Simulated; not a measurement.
Relaxed sheet of CdSe (a trial structure of the honeycomb type):

```xyz
2
Lattice="4.4025 0.0000 0.0000 -2.2012 3.8126 0.0000 0.0000 0.0000 28.0000" Properties=species:S:1:pos:R:3 pbc="T T F"
Cd    0.0000    2.5418   14.1735
Se    2.2012    1.2709   13.8265
```

Level of theory: DFT PBE+D3(BJ), scalar-relativistic, plane waves, PAW. Cutoff 420 eV; k points 9×9×1 on the computed 2-atom cell (Γ-centred); Gaussian smearing, width 0.02 eV; no spin polarisation. The sheet is isolated along c (Coulomb cut-off).

Atoms relax at each strain; stress is positive in compression. Unstrained: gap 1.27 eV, thickness 0.347 Å.

Question: Which strain in the plane gives ΔE (meV/cell) = 6.8, σxx (N/m) = -0.64, σyy (N/m) = -0.33?

Answer: Strain along x (y held) of +2 %. Stress that grows in proportion gives ΔE = ½σεA, with A = 16.79 Å² unstrained, so ε is about +2.0 %; negative stress means stretching. The gap is then 1.12 eV.

An odd mesh misses points on the zone edge, so a gap read on it can be too wide.

Wall-clock times with 2 atoms in the input, where recorded: PBE+D3(BJ) cell relaxation, 63 s; PBE+D3(BJ) relaxation (3 runs), 72 s to 1.7 min each. They ran on one thread (processor not recorded). This isn't a like-for-like benchmark. The program was a development build.
